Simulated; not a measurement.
Level of theory: DFT PBE, scalar-relativistic, plane waves, PAW. Settings: cutoff 420 eV, Γ-centred meshes spaced at most about 0.3 Å⁻¹, and about 0.25 Å⁻¹ or finer for metals (2π included), Gaussian smearing. No spin polarisation.

Temperature and zero-point effects are left out.

Compare these two cells of SnGe2, each relaxed at this level.

A.

```xyz
6
Lattice="-2.6907 2.6907 4.6245 2.6907 -2.6907 4.6245 2.6907 2.6907 -4.6245" Properties=species:S:1:pos:R:3 pbc="T T T"
Sn    0.0000    0.0000    0.0000
Sn    0.0000    2.6907    2.3123
Ge    0.0000    0.0000    5.9616
Ge    2.6907    0.0000    3.6494
Ge    0.0000    0.0000    3.2875
Ge    2.6907    0.0000    0.9752
```

B.

```xyz
6
Lattice="4.2923 0.0000 0.0000 -2.1461 3.7172 0.0000 0.0000 0.0000 10.5335" Properties=species:S:1:pos:R:3 pbc="T T T"
Sn    0.0000    0.0000    9.0967
Sn    0.0000    0.0000    1.4368
Ge    0.0000    2.4782    8.1465
Ge    2.1461    1.2391    2.3870
Ge    0.0000    2.4782    5.6491
Ge    2.1461    1.2391    4.8844
```

Question: Which is lower in energy, and by how much?

Answer: B is lower, by 135 meV/atom. A has space group I4_1/amd (No. 141), 22.3 Å³/atom and no gap on its mesh; B has Sn and Ge ordered on diamond sites, space group P-3m1 (No. 164), 28.0 Å³/atom and no gap. Counting Ge atoms around Sn (those within 1.25 times the shortest such distance or 1.15 times the sum of covalent radii; a plus sign parts nearer from farther groups), A has Sn 4+2 and B has Sn 3. The lower one is the more open, so pressure narrows the difference. Even the lower one lies +0.04 eV/atom against the reference forms of the elements (uncorrected), so neither is stable at this level. In A, around Sn lie 4 Ge at 2.86 Å and 2 Ge at 3.29 Å; around Ge lie 3 Ge at 2.67–2.71 Å, 2 Sn at 2.86 Å and 1 Sn at 3.29 Å. In B, around Sn lie 3 Ge at 2.65 Å and 1 Sn at 2.87 Å; Ge on its first site is surrounded by 1 Ge at 2.50 Å and 3 Sn at 2.65 Å; Ge on its second site has 4 Ge at 2.50–2.59 Å. Both come from invented guesses.

The zero gap of P-3m1 may come from the functional, which often closes small gaps. Cells relaxed within their symmetry can be saddle points.

The 135 meV/atom preference for B reflects the strength of directed sp³ bonding in a compound made mostly of germanium. A is an ordered variant of the β-tin structure, in which closer packing is bought with longer, less directional bonds: Ge–Ge contacts are 2.67–2.71 Å, against 2.50–2.59 Å in B. Down group 14 the covalent bonds weaken and the diamond form loses its advantage over β-tin, so the germanium content probably supplies most of the difference.

The positive energy of B against the elements fits the known poor miscibility of germanium and tin. Their electronegativities are close, so heteropolar bonding gains little, while the size mismatch costs strain. In B both kinds of layer share one in-plane lattice constant, which suggests stretched germanium layers and laterally compressed tin layers; the spread in Ge–Ge distances agrees with this. The comparison supports tetrahedral over β-tin-like bonding for these two arrangements, but doesn't show that this layered ordering is the best one on the diamond lattice.
